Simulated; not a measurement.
# SnSe2: a closer look at a trial structure, part 2 of 2

This session takes a relaxed cell of SnSe2 and sets out to compute bands, density of states and charges, tighten the relaxation, test it by its phonons and get the carriers' masses.

DFT PBE, scalar-relativistic, plane waves, PAW. Earlier steps stand in the parts before.

## Step 4: Zone-centre modes

input.yaml reads:

```yaml
crystal:
  lattice:
    - [3.8683670651, -2.93e-07, 0.0]
    - [-1.9341832788, 3.3501042961, 0.0]
    - [0.0, 0.0, 29.93699992]
  atoms:
    - { symbol: Sn, position: [0.0, 0.0, 0.3006313266] }
    - { symbol: Se, position: [0.6666666667, 0.3333333333, 0.3539146873] }
    - { symbol: Se, position: [0.3333333333, 0.6666666667, 0.2473479659] }
  periodic: [true, true, false]
basis:
  ecutwfc: 420
kpoints:
  mp_grid: { grid: [12, 12, 1] }
hamiltonian:
  xc: pbe
scf:
  occupations: { method: fixed }
output:
  eigenvalues: true
phonons:
  method: dfpt
  eigenvectors: true
```

Run with:

```
$ dft run input.yaml --threads 1 --pin off --max-ram 2048MiB --backend cpu --events-out ev --progress --plain --runs-dir out
```

The program printed:

```text
Warning: crystal.symmetry: narrowed to the stabiliser of the run's FFT grids — unitary ops 12 → 6. A phonons.method: dfpt run fills in the rows of the dynamical matrix that it does not solve by its symmetry operations, which is exact only for operations that map its FFT grids onto themselves: filled in by any other, the frequencies could depend on the order in which like atoms are typed, or, by more than the grids' own error, on where the crystal sits among the grids' points. Excluded: 6 operations. The run can therefore solve more perturbations, solve them on more k-points, or both, and cost more. What has been solved is averaged at the end over the group as it would stand without this narrowing, so modes that an excluded operation of that group ties stay degenerate at the zone centre, at a listed wavevector and on phonons.qmesh. The frequencies solved at two wavevectors that only an excluded operation relates can part slightly; on phonons.qmesh the dispersion is of the mean of their matrices. The dense grid has 27×27×216 points. For the translation: 6 operations, by (0, 0, 0.60126265) in fractions of the vectors along which the grid is laid, which is no whole number of grid spacings to 0.0001 of a spacing. Where that is a fraction whose denominator has no prime factor over 5 and divides a length that a grid can have (4096 at the most), another basis.ecutrho_ratio of 4 or more, another basis.ecutwfc, or accuracy: high, or medium where the input is at high, can give a grid that fits it (a half needs an even number of points, a quarter a multiple of four); the run can then solve fewer perturbations, or solve them on fewer k-points, but it stands on another grid, and a grid that fits is not thereby better converged. Where it is not, no grid fits. A small offset from such a fraction is changed by typing the atoms to more digits, or about another origin; another origin leaves a centring's translation as it is, and the part of a screw's or a glide's along its axis or plane. phonons.method: fd is no sure way round: it reduces its displacements by the same operations, its group is not narrowed and it draws no notice of that. dft run --dry-run shows the grid and draws this notice; the count of symmetry operations that it prints for the crystal is that of the run's own SCF. More: phonons.method in the input reference, under Limitations
Warning: RAYON_NUM_THREADS=1 ignored (pool sized by the plan → 1); use --threads N
Engine: dft, aarch64-unknown-linux-gnu
Pseudopotentials: kind: paw
Pseudopotential: Sn, paw, valence charge 14, recommended cutoff 420 eV (normal), Sn.paw
Pseudopotential: Se, paw, valence charge 16, recommended cutoff 420 eV (normal), Se.paw
Functional definition: PBE
  parameter kappa = 0.804
  parameter beta = 0.06672455060314922
  exchange = pbe_x(kappa = kappa, mu = beta*pi^2/3)
  correlation = pbe_c(beta = beta)
Crystal: 3 atoms, lattice volume = 387.967 Å³
Basis set: ecut = 420 eV, 7673 PW (Γ), exchange–correlation on 54×54×432 points (8 copies of the dense FFT grid, shifted against one another)
Bands: 28, of which v1, the nominal top of the filled ones, is band 23 counted from 1 (22 counted from 0)
Symmetry: 12 space group operations
k-points: 43 of 144 (irreducible under 2 space group operations, time reversal used)
Non-local potential: Sn, projectors of the file, l = 0: 2, l = 1: 2, l = 2: 2, l = 3: 2
Non-local potential: Se, projectors of the file, l = 0: 2, l = 1: 2, l = 2: 3, l = 3: 1
PAW form: soft (Blöchl's): semilocal exchange-correlation on the pseudo side does not see the compensation charge
PAW one-centre angular grid: Sn, 590 points (default); XC on 64 Gauss nodes
PAW one-centre angular grid: Se, 590 points (default); XC on 64 Gauss nodes
Initial density: superposition of atomic densities (neutral atoms: chi_scale 0, normalization atom), corrected by the library's trained network
Initial wavefunctions: pseudopotential atomic-orbital guess
Functional: x = pbe(κ = 0.804, μ = 0.2195149727645171), c = pbe(β = 0.06672455060314922)
SCF iter   1: F=—  HF=-16963.388095 eV  |F-HF|=—  |Δ(HF+E_count)|=         —  Δρ=6.57e-4  dr2=4.11e-3  ethr=1.77e-3  ⟨swp⟩=7.0  Hψ=5114  notcnv=0  defer=123
preconditioner: auto → Resta (q_TF=auto, 1.912 Å⁻¹)  ε∞=1.6  [insulator: Δε(μ)=0.799 eV  Ē_g=9.729 eV  n_scr=36 (ndim 8)  ℏωp=7.5 eV  f_vac=0.772  ε∞_Penn≈1.6  vacuum switching on, ρ_ref=6.9e-3 e/Å³]
SCF iter   2: F=—  HF=-16963.385121 eV  |F-HF|=—  |Δ(HF+E_count)|=   2.97e-3  Δρ=3.82e-4  dr2=8.81e-4  ethr=8.93e-6  ⟨swp⟩=5.7  Hψ=3436  notcnv=0  defer=128
SCF iter   3: F=—  HF=-16963.385359 eV  |F-HF|=—  |Δ(HF+E_count)|=   2.38e-4  Δρ=2.00e-4  dr2=1.03e-4  ethr=1.91e-6  ⟨swp⟩=2.4  Hψ=1548  notcnv=0  defer=128
SCF iter   4: F=—  HF=-16963.385756 eV  |F-HF|=—  |Δ(HF+E_count)|=   3.97e-4  Δρ=5.95e-5  dr2=1.02e-5  ethr=2.23e-7  ⟨swp⟩=3.0  Hψ=2065  notcnv=0  defer=128
SCF iter   5: F=—  HF=-16963.385774 eV  |F-HF|=—  |Δ(HF+E_count)|=   1.78e-5  Δρ=1.30e-5  dr2=7.18e-7  ethr=2.21e-8  ⟨swp⟩=3.0  Hψ=1970  notcnv=0  defer=129
SCF iter   6: F=—  HF=-16963.385815 eV  |F-HF|=—  |Δ(HF+E_count)|=   4.10e-5  Δρ=2.24e-6  dr2=2.10e-8  ethr=1.56e-9  ⟨swp⟩=3.4  Hψ=2335  notcnv=0  defer=127
SCF iter   7: F=—  HF=-16963.385815 eV  |F-HF|=—  |Δ(HF+E_count)|=   1.23e-7  Δρ=3.69e-7  dr2=4.62e-10  ethr=4.56e-11  ⟨swp⟩=3.7  Hψ=2557  notcnv=0  defer=127
SCF iter   8: F=-16963.385815 eV  HF=-16963.385815 eV  |F-HF|=4.37e-10  |Δ(HF+E_count)|=   9.14e-9  Δρ=6.31e-8  dr2=1.26e-11  ethr=1.00e-12  ⟨swp⟩=27.3  Hψ=11912  notcnv=0
SCF 1 converged in 8 iterations: F = -16963.385815 eV  dr2 = 1.26e-11
DFPT response loops at Γ: preconditioner auto → none (the input reference at scf.mixing.eps_inf says where Resta's filter doesn't serve); β = 0.50; Broyden in place of MSR1
the run's response loops start from zero, take more passes and end by a threshold: the memory limit or budget leaves too little room for the subspace of the ground state's own states beside the solves, or none could be made (phonons.method)
```

Wall time 11 min (1 thread of Arm Neoverse V1, shared host).

It was stopped at the time limit.

## Step 5: Band edges anywhere in the zone

input.yaml reads:

```yaml
crystal:
  lattice:
    - [3.8686269592, -2.93e-07, 0.0]
    - [-1.9343132258, 3.3503293709, 0.0]
    - [0.0, 0.0, 29.93699992]
  atoms:
    - { symbol: Sn, position: [0.0, 0.0, 0.3006313266] }
    - { symbol: Se, position: [0.6666666667, 0.3333333333, 0.3539322493] }
    - { symbol: Se, position: [0.3333333333, 0.6666666667, 0.2473304039] }
basis:
  ecutwfc: 420
kpoints:
  mp_grid: { grid: [12, 12, 1] }
  band_path: { path: [VBM, CBM], npoints: 2 }
hamiltonian:
  xc: pbe
scf:
  occupations: { method: gaussian, width: 0.02 }
output:
  forces: false
  stress: false
  eigenvalues: true
checkpoint:
  read: start.run
  write: ck
  compress: false
  write_wavefunctions: false
  write_every: 100000
```

Run with:

```
$ dft run input.yaml --threads 1 --pin off --max-ram 2048MiB --backend cpu --events-out ev --progress --plain --runs-dir out
```

The program printed:

```text
Error: checkpoint.read: <dir> was produced by a different calculation or on another build or machine — 1 mismatch(es) this run refuses; fix the input where a key sets what differs; a run that converges its own density can drop the seed; a resumed run is run again into a new directory:
  1. which lattice vectors repeat differs (saved: a slab whose third vector does not repeat, current: a crystal): the saved density was converged under other Coulomb terms
```

Wall time 0.13 s (1 thread of Arm Neoverse V1, shared host); peak memory 0.11 GiB.

start.run is the saved state of the run that this one goes on from.

The program refused the input.

## Step 6: Summary of results

What follows sums up all 2 parts.

```
     quantity                          value
          gap  0.79 eV, indirect on the path
Bader charges           Sn +1.24, Se -0.62 e
```

**Reading.** The gap is 0.79 eV, with the valence top between Γ and M and the conduction bottom at M on the path. Of the projected weight, the top eV of the valence band is Se 4p (97 %), and the lowest eV of the conduction band Se 4p (64 %) and Sn 5s (33 %). Bader charges reach 1.2 e, yet ELF peaks on the Se–Sn line (0.80): the bond is polar, with a covalent part.
